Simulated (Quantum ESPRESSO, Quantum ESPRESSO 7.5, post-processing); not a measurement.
# Si(111), Cl on both faces, stepped through the number of bilayers

What law, if any, do the results for Si(111), Cl on both faces follow against the number of bilayers?

Method: plane-wave DFT, PBE, GBRV ultrasoft pseudopotentials, in Quantum ESPRESSO 7.5.

Most raw output is cut from this account.

## 1. Set-up

It takes space group Fd-3m (No. 227, cubic). The conventional cell has a = 5.470 Å, b = 5.470 Å, c = 5.470 Å, α = 90.00°, β = 90.00°, γ = 90.00°. Nearest to Si lie 4 Si at 2.37 Å.

Coordinates:

```cif
data_structure
_symmetry_space_group_name_H-M 'P 1'
_symmetry_Int_Tables_number 1
_cell_length_a 3.8679
_cell_length_b 3.8679
_cell_length_c 9.4743
_cell_angle_alpha 90.000
_cell_angle_beta 90.000
_cell_angle_gamma 120.000
_cell_volume 122.75
loop_
_atom_site_label
_atom_site_type_symbol
_atom_site_fract_x
_atom_site_fract_y
_atom_site_fract_z
_atom_site_occupancy
Si1 Si 0.00000 0.00000 0.00000 1
Si2 Si 0.33333 0.66667 0.08333 1
Si3 Si 0.33333 0.66667 0.33333 1
Si4 Si 0.66667 0.33333 0.41667 1
Si5 Si 0.66667 0.33333 0.66667 1
Si6 Si 0.00000 0.00000 0.75000 1
```

Set-up: All atoms relax in a periodic cell with 16 Å of vacuum in the starting cell; runs with a sawtooth field of 0 and 0.1 V/Å and a dipole correction follow on the relaxed atoms, and bands along a path. Fermi-Dirac smearing of 0.002 Ry. The slabs take the lattice constants of the bulk relaxed by the same program.

Members 4, 5, 6 and 7 took the same steps and show in the table alone.

## 2. Relaxing cell and ions of the reference

The bulk crystal is relaxed in cell and atoms; the members are built on its lattice constants.

The input, ref.vc.in:

```
&control
  prefix = 'ref.vc'
  outdir = './out'
  pseudo_dir = './pseudo'
  nstep = 40
  forc_conv_thr = 0.0003
  calculation = 'vc-relax'
/
&system
  ibrav = 0
  nat = 6
  ntyp = 1
  ecutwfc = 50
  ecutrho = 250
  occupations = 'smearing'
  smearing = 'fd'
  degauss = 0.002
/
&electrons
  conv_thr = 1e-09
  mixing_beta = 0.4
  electron_maxstep = 120
/
&ions
/
&cell
  press_conv_thr = 0.3
/
ATOMIC_SPECIES
  Si  28.0850  si_pbe_v1.uspp.F.UPF
CELL_PARAMETERS angstrom
  3.86787409309041 0.00000000000000 0.00000000000000
  -1.93393704654521 3.34967722325600 0.00000000000000
  0.00000000000000 0.00000000000000 9.47431791740176
ATOMIC_POSITIONS crystal
  Si  0.000000000000 0.000000000000 0.000000000000
  Si  0.333333333333 0.666666666667 0.083333333333
  Si  0.333333333333 0.666666666667 0.333333333333
  Si  0.666666666667 0.333333333333 0.416666666667
  Si  0.666666666667 0.333333333333 0.666666666667
  Si  0.000000000000 0.000000000000 0.750000000000
K_POINTS automatic
  7 7 3 0 0 0
```

Run with:

```
> OMP_NUM_THREADS=1 mpirun -n 4 pw.x -nk 4 -in ref.vc.in > ref.vc.out
```

Elapsed: 50 s, on 4 MPI ranks of Arm Neoverse V1, shared host; peak memory 0.47 GiB; 3.3 min of CPU time.

Little changed from the start: no atom moved by 0.005 Å and no cell edge by 0.1 %.

 The last row is no step: it is a fresh SCF in the final cell with a new plane-wave basis, +0 meV from the row before.

Read from the output:

```
free energy  : -783.4084 eV
Fermi energy : 6.335 eV
```

## 3. Self-consistent run of the reference

A bulk run at that cell gives the reference energy and levels.

The input, ref.bulk.in:

```
&control
  prefix = 'ref.bulk'
  outdir = './out'
  pseudo_dir = './pseudo'
  calculation = 'scf'
  tprnfor = .true.
/
&system
  ibrav = 0
  nat = 6
  ntyp = 1
  ecutwfc = 40
  ecutrho = 200
  occupations = 'smearing'
  smearing = 'fd'
  degauss = 0.002
  nbnd = 16
/
&electrons
  conv_thr = 1e-09
  mixing_beta = 0.4
  electron_maxstep = 120
/
ATOMIC_SPECIES
  Si  28.0850  si_pbe_v1.uspp.F.UPF
CELL_PARAMETERS angstrom
  3.86699905600000 0.00000000000000 0.00000000000000
  -1.93349952800000 3.34891941900000 0.00000000000000
  0.00000000000000 0.00000000000000 9.46623304000000
ATOMIC_POSITIONS crystal
  Si  0.000000000000 0.000000000000 0.000032269600
  Si  0.333333333300 0.666666666700 0.083301107500
  Si  0.333333333300 0.666666666700 0.333365719500
  Si  0.666666666700 0.333333333300 0.416634470500
  Si  0.666666666700 0.333333333300 0.666698848400
  Si  0.000000000000 0.000000000000 0.749967584500
K_POINTS automatic
  7 7 3 0 0 0
```

Run with:

```
> OMP_NUM_THREADS=1 mpirun -n 4 pw.x -nk 4 -in ref.bulk.in > ref.bulk.out
```

Elapsed: 7.5 s, on 4 MPI ranks; peak memory 0.38 GiB.

Read from the output:

```
free energy                          : -783.4078 eV
valence top, on the run's zero       : 5.987 eV
conduction bottom, on the run's zero : 6.707 eV
gap by band count                    : 0.7199 eV
```

## 4. Relaxing the ions, 2 bilayers

What the set-up leaves free in this member is relaxed.

System of this step: Si(111), Cl on both faces, 2 bilayers. The cell holds 6 atoms: 2 Cl and 4 Si. Cell: a = 3.867 Å, b = 3.867 Å, c = 24.187 Å, α = 90.0°, β = 90.0°, γ = 120.0°. It derives from Si. Vacuum lies along c.

The input, m0.relax.in:

```
&control
  prefix = 'm0.relax'
  outdir = './out'
  pseudo_dir = './pseudo'
  nstep = 80
  forc_conv_thr = 0.0006
  calculation = 'relax'
/
&system
  ibrav = 0
  nat = 6
  ntyp = 2
  ecutwfc = 40
  ecutrho = 200
  occupations = 'smearing'
  smearing = 'fd'
  degauss = 0.002
/
&electrons
  conv_thr = 1e-08
  mixing_beta = 0.4
  electron_maxstep = 120
  mixing_mode = 'plain'
/
&ions
/
ATOMIC_SPECIES
  Cl  35.4500  cl_pbe_v1.4.uspp.F.UPF
  Si  28.0850  si_pbe_v1.uspp.F.UPF
CELL_PARAMETERS angstrom
  3.86699905600000 0.00000000000000 0.00000000000000
  -1.93349952800000 3.34891941897661 0.00000000000000
  0.00000000000000 0.00000000000000 24.18697496365334
ATOMIC_POSITIONS crystal
  Cl  0.000000000000 0.000000000000 0.330474283736
  Si  0.000000000000 0.000000000000 0.418463061780
  Si  0.333333333300 0.666666666700 0.451077837068
  Si  0.333333333300 0.666666666700 0.548922162932
  Si  0.666666666700 0.333333333300 0.581536938220
  Cl  0.666666666700 0.333333333300 0.669525716264
K_POINTS automatic
  6 6 1 0 0 0
```

Run with:

```
> OMP_NUM_THREADS=1 mpirun -n 4 pw.x -nk 2 -in m0.relax.in > m0.relax.out
```

Elapsed: 1.9 min, on 4 MPI ranks; peak memory 0.63 GiB; 7.6 min of CPU time.

Relaxation path:

```csv
step,energy less that of the first step (eV),largest force (eV/Å)
1,0.0000,0.8413
2,-0.0327,0.4165
3,-0.0410,0.1863
4,-0.0425,0.1557
5,-0.0438,0.1273
6,-0.0455,0.0914
7,-0.0475,0.0921
8,-0.0493,0.0976
9,-0.0499,0.0682
10,-0.0501,0.0359
11,-0.0501,0.0036
```

The atoms that moved most (Å):

```csv
atom,dx,dy,dz,length
Cl6,0.000,0.000,-0.072,0.072
Cl1,0.000,0.000,0.072,0.072
Si2,0.000,0.000,0.020,0.020
Si5,0.000,0.000,-0.020,0.020
```

Final coordinates:

```cif
data_structure
_symmetry_space_group_name_H-M 'P 1'
_symmetry_Int_Tables_number 1
_cell_length_a 3.8670
_cell_length_b 3.8670
_cell_length_c 24.1870
_cell_angle_alpha 90.000
_cell_angle_beta 90.000
_cell_angle_gamma 120.000
_cell_volume 313.23
loop_
_atom_site_label
_atom_site_type_symbol
_atom_site_fract_x
_atom_site_fract_y
_atom_site_fract_z
_atom_site_occupancy
Cl1 Cl 0.00000 0.00000 0.33346 1
Si2 Si 0.00000 0.00000 0.41928 1
Si3 Si 0.33333 0.66667 0.45113 1
Si4 Si 0.33333 0.66667 0.54887 1
Si5 Si 0.66667 0.33333 0.58072 1
Cl6 Cl 0.66667 0.33333 0.66654 1
```

The relaxation lowers the energy by 8 meV an atom.

This step gave:

| Item | Value |
| --- | --- |
| free energy | -1430.8739 eV |
| Fermi energy | -0.7952 eV |

## 5. SCF with pw.x, 2 bilayers

A run with the dipole correction and no field is the reference.

The input, m0.f0.in:

```
&control
  prefix = 'm0.f0'
  outdir = './out'
  pseudo_dir = './pseudo'
  calculation = 'scf'
  tprnfor = .true.
  tefield = .true.
  dipfield = .true.
/
&system
  ibrav = 0
  nat = 6
  ntyp = 2
  ecutwfc = 40
  ecutrho = 200
  occupations = 'smearing'
  smearing = 'fd'
  degauss = 0.002
  edir = 3
  emaxpos = 0.97
  eopreg = 0.04
  eamp = 0.0
  nbnd = 19
/
&electrons
  conv_thr = 1e-09
  mixing_beta = 0.4
  electron_maxstep = 120
  mixing_mode = 'plain'
/
ATOMIC_SPECIES
  Cl  35.4500  cl_pbe_v1.4.uspp.F.UPF
  Si  28.0850  si_pbe_v1.uspp.F.UPF
CELL_PARAMETERS angstrom
  3.86699905600000 0.00000000000000 0.00000000000000
  -1.93349952800000 3.34891941897661 0.00000000000000
  0.00000000000000 0.00000000000000 24.18697496365334
ATOMIC_POSITIONS crystal
  Cl  0.000000000000 0.000000000000 0.333460325400
  Si  0.000000000000 0.000000000000 0.419277093200
  Si  0.333333333300 0.666666666700 0.451128688800
  Si  0.333333333300 0.666666666700 0.548871311200
  Si  0.666666666700 0.333333333300 0.580722906800
  Cl  0.666666666700 0.333333333300 0.666539674600
K_POINTS automatic
  6 6 1 0 0 0
```

Run with:

```
> OMP_NUM_THREADS=1 mpirun -n 4 pw.x -nk 2 -in m0.f0.in > m0.f0.out
```

It took 30 s on 4 MPI ranks; peak memory 0.62 GiB.

Numbers from this step:

```
Fermi energy                         : -0.7951 eV
dipole along the normal              : 0 e·Å
valence top, on the run's zero       : -1.360 eV
conduction bottom, on the run's zero : -0.2093 eV
gap by band count                    : 1.151 eV
```

## 6. Potential by pp.x, 2 bilayers

plot_num = 11 writes the bare and Hartree potential, from which vacuum levels or, in a crystal, the mean potential are read.

The input, m0.f0.pot.in:

```
&inputpp
  prefix = 'm0.f0'
  outdir = './out'
  filplot = 'm0.f0.pot.dat'
  plot_num = 11
/
```

Run with:

```
> OMP_NUM_THREADS=1 mpirun -n 4 pp.x -in m0.f0.pot.in > m0.f0.pot.out
```

Elapsed: 1.1 s, on 4 MPI ranks; peak memory 0.11 GiB.

Numbers from this step:

| Item | Value |
| --- | --- |
| slope of the potential above | 1.03e-5 eV/Å |
| upper vacuum line continued to the top atoms, over the valence top | 5.750 eV |
| slope of the potential below | -5.02e-6 eV/Å |
| lower vacuum line continued to the bottom atoms, over the valence top | 5.750 eV |
| vacuum level at the upper face over the valence top of the mesh | 5.750 eV |
| vacuum level at the lower face over the valence top of the mesh | 5.750 eV |

The potential energy, planar mean oscillates, so the rows of the table below give means over windows of 1 Å about each position, cut where the curve ends. Its maxima inside the range that stand out by 2 % of the span (Å: eV): 9.0: 2.37, 12.1: 2.04, 15.2: 2.37. Its minima: 8.1: -7.76, 10.5: -11.0, 13.7: -11.0, 16.1: -7.76.

Electrostatic potential energy of an electron, with the sawtooth; zero at the highest filled level of the SCF mesh. The potential energy, planar mean by z; means over each step:

```csv
z (Å),"potential energy, planar mean (eV)"
0,5.75
1,5.75
2,5.75
3,5.75
4,5.75
5,5.75
6,5.71
7,4.47
8,-4.69
9,1.00
10,-7.41
11,-7.81
12,0.936
13,-5.95
14,-8.91
15,0.542
16,-4.61
17,3.29
18,5.68
19,5.75
20,5.75
21,5.75
22,5.75
23,5.75
24,5.75
```

## 7. Ground state, 2 bilayers: field 0.1 V/Å

The same atoms in a field; the change of the dipole measures the screening.

m0.f1.in, as its differences from the input of step 5:

```diff
@@ -1,3 +1,3 @@
 &control
-  prefix = 'm0.f0'
+  prefix = 'm0.f1'
   outdir = './out'
@@ -21,3 +21,3 @@
   eopreg = 0.04
-  eamp = 0.0
+  eamp = 0.00194469
   nbnd = 19
@@ -29,2 +29,3 @@
   mixing_mode = 'plain'
+  startingpot = 'file'
 /
```

Run with:

```
> cp -r out/m0.f0.save out/m0.f1.save
> OMP_NUM_THREADS=1 mpirun -n 4 pw.x -nk 2 -in m0.f1.in > m0.f1.out
```

Run time: 27 s. Hardware: 4 MPI ranks; peak memory 0.57 GiB; 1.8 min of CPU time.

This step gave:

```
free energy                          : -1430.8769 eV
Fermi energy                         : -0.7673 eV
dipole along the normal              : 0.06140 e·Å
valence top, on the run's zero       : -1.345 eV
conduction bottom, on the run's zero : -0.1941 eV
gap by band count                    : 1.150 eV
```

## 8. Electrostatic potential, 2 bilayers

The input, m0.f1.pot.in:

```
&inputpp
  prefix = 'm0.f1'
  outdir = './out'
  filplot = 'm0.f1.pot.dat'
  plot_num = 11
/
```

Run with:

```
> OMP_NUM_THREADS=1 mpirun -n 4 pp.x -in m0.f1.pot.in > m0.f1.pot.out
```

Elapsed: 1.1 s, on 4 MPI ranks; peak memory 0.11 GiB; 4.2 s of CPU time.

Read from the output:

| Property | Result |
| --- | --- |
| slope of the potential above | 0.1000 eV/Å |
| upper vacuum line continued to the top atoms, over the valence top | 5.724 eV |
| slope of the potential below | 0.09999 eV/Å |
| lower vacuum line continued to the bottom atoms, over the valence top | 5.776 eV |

The potential energy, planar mean oscillates, so the rows of the table below give means over windows of 3.14 Å about each position, cut where the curve ends. Its maxima inside the range that stand out by 2 % of the span (Å: eV): 6.0: 5.55, 9.0: 2.33, 12.1: 2.04, 15.2: 2.40, 23.4: 6.45. Its minima: 0.3: 5.00, 8.1: -7.81, 10.5: -11.0, 13.7: -11.0, 16.1: -7.71.

Electrostatic potential energy of an electron, with the sawtooth; zero at the highest filled level of the SCF mesh. Table of potential energy, planar mean by z; means over each step:

```csv
z (Å),"potential energy, planar mean (eV)"
1.57,5.14
4.71,5.43
7.85,0.601
10.99,-4.58
14.13,-4.57
17.27,2.16
20.41,6.15
23.55,6.27
```

The slope in the vacuum is 0.100 eV/Å for an applied 0.10 V/Å, as it should be.

## 9. Response between 0 and 0.1 V/A, ions held, 2 bilayers

The polarisability follows from the two dipoles.

This step gave:

```
change of slope in the vacuum : 0.10000 eV/Å
polarisability a cell         : 8.841 Å³
sheet polarisability 4πα/A    : 8.579 Å
```

Table of change of the potential energy, second field less first by z:

```csv
z (Å),"change of the potential energy, second field less first (eV)"
0.0,-0.390
0.5,-0.730
1.0,-0.680
1.5,-0.630
2.0,-0.580
2.5,-0.530
3.0,-0.480
3.5,-0.430
4.0,-0.380
4.5,-0.330
5.0,-0.280
5.5,-0.230
6.0,-0.181
6.5,-0.134
7.0,-0.0931
7.5,-0.0657
8.0,-0.0536
8.5,-0.0461
9.0,-0.0378
9.5,-0.0253
10.0,-0.0142
10.5,-0.0136
11.0,-0.0146
11.5,-0.00868
12.0,-0.00127
12.5,0.00578
13.0,0.0130
13.5,0.0145
14.0,0.0128
14.5,0.0203
15.0,0.0338
15.5,0.0433
16.0,0.0507
16.5,0.0599
17.0,0.0810
17.5,0.118
18.0,0.164
18.5,0.212
19.0,0.262
19.5,0.312
20.0,0.362
20.5,0.412
21.0,0.462
21.5,0.512
22.0,0.562
22.5,0.612
23.0,0.662
23.5,0.637
24.0,-0.107
```

## 10. Bands along a path, 2 bilayers

Bands along a path place the edges.

m0.bands.in, as its differences from the input of step 7:

```diff
@@ -1,7 +1,6 @@
 &control
-  prefix = 'm0.f1'
+  prefix = 'm0.bands'
   outdir = './out'
   pseudo_dir = './pseudo'
-  calculation = 'scf'
-  tprnfor = .true.
+  calculation = 'bands'
   tefield = .true.
@@ -21,11 +20,10 @@
   eopreg = 0.04
-  eamp = 0.00194469
-  nbnd = 19
+  eamp = 0.0
+  nbnd = 21
 /
 &electrons
-  conv_thr = 1e-09
+  conv_thr = 1e-07
   mixing_beta = 0.4
   electron_maxstep = 120
-  mixing_mode = 'plain'
-  startingpot = 'file'
+  mixing_mode = 'local-TF'
 /
@@ -45,3 +43,7 @@
   Cl  0.666666666700 0.333333333300 0.666539674600
-K_POINTS automatic
-  6 6 1 0 0 0
+K_POINTS crystal_b
+4
+  0.0000000000 0.0000000000 0.0000000000 10
+  0.5000000000 0.0000000000 0.0000000000 10
+  0.3333333333 0.3333333333 0.0000000000 10
+  0.0000000000 0.0000000000 0.0000000000 1
```

Run with:

```
> cp -r out/m0.f0.save out/m0.bands.save
> cp out/m0.f0.xml out/m0.bands.xml
> OMP_NUM_THREADS=1 mpirun -n 4 pw.x -nk 4 -in m0.bands.in > m0.bands.out
```

The job ended after 28 s (4 MPI ranks; peak memory 0.41 GiB).

This step gave:

- dipole along the normal: 0 e·Å
- valence top, on the run's zero: -1.360 eV
- conduction bottom, on the run's zero: -0.2092 eV
- gap by band count: 1.151 eV

Band numbers count within the set of bands kept for display. The electronic bands at the labelled points (eV, zero at the highest filled level of the SCF mesh; v1 is the highest filled band, c1 the lowest empty one):

```csv
point,v4,v3,v2,v1,c1,c2,c3,c4
Γ,-0.65,-0.65,0.00,0.00,1.62,1.79,3.25,3.26
halfway,-2.39,-1.87,-1.40,-0.62,1.63,2.42,2.75,3.76
M,-3.06,-1.84,-1.79,-1.05,1.15,1.60,2.24,3.68
halfway,-3.21,-2.42,-1.92,-1.64,2.01,2.85,3.63,3.77
K,-3.09,-2.60,-2.60,-1.56,2.54,2.54,4.07,5.44
halfway,-2.60,-1.83,-1.70,-1.35,2.64,2.79,3.56,3.95
Γ,-0.65,-0.65,0.00,0.00,1.62,1.79,3.25,3.26
```

Along this path the valence top lies at Γ and the conduction bottom at M.

## 11. Relaxing the ions, 3 bilayers

System of this step: Si(111), Cl on both faces, 3 bilayers. The cell holds 8 atoms: 2 Cl and 6 Si. Cell: a = 3.867 Å, b = 3.867 Å, c = 27.342 Å, α = 90.0°, β = 90.0°, γ = 120.0°. It derives from Si. Vacuum lies along c.

The input, m1.relax.in:

```
&control
  prefix = 'm1.relax'
  outdir = './out'
  pseudo_dir = './pseudo'
  nstep = 80
  forc_conv_thr = 0.0006
  calculation = 'relax'
/
&system
  ibrav = 0
  nat = 8
  ntyp = 2
  ecutwfc = 40
  ecutrho = 200
  occupations = 'smearing'
  smearing = 'fd'
  degauss = 0.002
/
&electrons
  conv_thr = 1e-08
  mixing_beta = 0.4
  electron_maxstep = 120
  mixing_mode = 'plain'
/
&ions
/
ATOMIC_SPECIES
  Cl  35.4500  cl_pbe_v1.4.uspp.F.UPF
  Si  28.0850  si_pbe_v1.uspp.F.UPF
CELL_PARAMETERS angstrom
  3.86699905600000 0.00000000000000 0.00000000000000
  -1.93349952800000 3.34891941897661 0.00000000000000
  0.00000000000000 0.00000000000000 27.34238597698667
ATOMIC_POSITIONS crystal
  Cl  0.000000000000 0.000000000000 0.292336346710
  Si  0.000000000000 0.000000000000 0.370170899021
  Si  0.333333333300 0.666666666700 0.399021810350
  Si  0.333333333300 0.666666666700 0.485574544336
  Si  0.666666666700 0.333333333300 0.514425455664
  Si  0.666666666700 0.333333333300 0.600978189650
  Si  0.000000000000 0.000000000000 0.629829100979
  Cl  0.000000000000 0.000000000000 0.707663653290
K_POINTS automatic
  6 6 1 0 0 0
```

Run with:

```
> OMP_NUM_THREADS=1 mpirun -n 4 pw.x -nk 2 -in m1.relax.in > m1.relax.out
```

The job ended after 3.2 min (4 MPI ranks; peak memory 0.71 GiB; 13 min of CPU time).

The steps of the relaxation:

```csv
step,energy less that of the first step (eV),largest force (eV/Å)
1,0.0000,0.8378
2,-0.0332,0.4165
3,-0.0431,0.1870
4,-0.0448,0.1461
5,-0.0460,0.1014
6,-0.0470,0.0456
7,-0.0475,0.0687
8,-0.0479,0.0756
9,-0.0485,0.0702
10,-0.0493,0.0590
11,-0.0500,0.0400
12,-0.0500,0.0197
13,-0.0501,0.0023
```

The atoms that moved most (Å):

```csv
atom,dx,dy,dz,length
Cl1,0.000,0.000,0.071,0.071
Cl8,0.000,0.000,-0.071,0.071
Si7,0.000,0.000,-0.019,0.019
Si2,0.000,0.000,0.019,0.019
```

The relaxation lowers the energy by 6 meV an atom.

This step gave:

- free energy: -1692.0149 eV
- Fermi energy: -0.0376 eV

## 12. Ground state, 3 bilayers

The input, m1.f0.in:

```
&control
  prefix = 'm1.f0'
  outdir = './out'
  pseudo_dir = './pseudo'
  calculation = 'scf'
  tprnfor = .true.
  tefield = .true.
  dipfield = .true.
/
&system
  ibrav = 0
  nat = 8
  ntyp = 2
  ecutwfc = 40
  ecutrho = 200
  occupations = 'smearing'
  smearing = 'fd'
  degauss = 0.002
  edir = 3
  emaxpos = 0.97
  eopreg = 0.04
  eamp = 0.0
  nbnd = 23
/
&electrons
  conv_thr = 1e-09
  mixing_beta = 0.4
  electron_maxstep = 120
  mixing_mode = 'plain'
/
ATOMIC_SPECIES
  Cl  35.4500  cl_pbe_v1.4.uspp.F.UPF
  Si  28.0850  si_pbe_v1.uspp.F.UPF
CELL_PARAMETERS angstrom
  3.86699905600000 0.00000000000000 0.00000000000000
  -1.93349952800000 3.34891941897661 0.00000000000000
  0.00000000000000 0.00000000000000 27.34238597698667
ATOMIC_POSITIONS crystal
  Cl  0.000000000000 0.000000000000 0.294941740800
  Si  0.000000000000 0.000000000000 0.370865998300
  Si  0.333333333300 0.666666666700 0.399016488500
  Si  0.333333333300 0.666666666700 0.485575798500
  Si  0.666666666700 0.333333333300 0.514424201500
  Si  0.666666666700 0.333333333300 0.600983511500
  Si  0.000000000000 0.000000000000 0.629134001700
  Cl  0.000000000000 0.000000000000 0.705058259200
K_POINTS automatic
  6 6 1 0 0 0
```

Run with:

```
> OMP_NUM_THREADS=1 mpirun -n 4 pw.x -nk 2 -in m1.f0.in > m1.f0.out
```

It took 47 s on 4 MPI ranks; peak memory 0.71 GiB.

Read from the output:

* dipole along the normal: 2.08e-5 e·Å
* valence top, on the run's zero: -0.5133 eV
* conduction bottom, on the run's zero: 0.4501 eV
* gap by band count: 0.9634 eV

## 13. Ground state, 3 bilayers: field 0.1 V/Å

m1.f1.in, as its differences from the input of step 12:

```diff
@@ -1,3 +1,3 @@
 &control
-  prefix = 'm1.f0'
+  prefix = 'm1.f1'
   outdir = './out'
@@ -21,3 +21,3 @@
   eopreg = 0.04
-  eamp = 0.0
+  eamp = 0.00194469
   nbnd = 23
@@ -29,2 +29,3 @@
   mixing_mode = 'plain'
+  startingpot = 'file'
 /
```

Run with:

```
> cp -r out/m1.f0.save out/m1.f1.save
> OMP_NUM_THREADS=1 mpirun -n 4 pw.x -nk 2 -in m1.f1.in > m1.f1.out
```

It took 43 s on 4 MPI ranks; peak memory 0.71 GiB; 2.9 min of CPU time.

Read from the output:

- free energy: -1692.0190 eV
- Fermi energy: -0.0208 eV
- dipole along the normal: 0.08236 e·Å
- valence top, on the run's zero: -0.4960 eV
- conduction bottom, on the run's zero: 0.4653 eV
- gap by band count: 0.9613 eV

[end of part 1 of 2]

[Logs are printed without paths, hosts, clocks, repeated set-up lines and the standing remarks that a program may print on its own settings, such as how far it seeks lower states.]

[Hosts, paths, dates, database ids (printed as entryN), source tags and the programs' standing remarks are cut or masked in the printed files.]

[Maps of the electrostatic potential energy from the unnamed code leave out the sawtooth potential of an applied field or a dipole correction, so their vacuum need not be flat; planar profiles and work functions include it.]
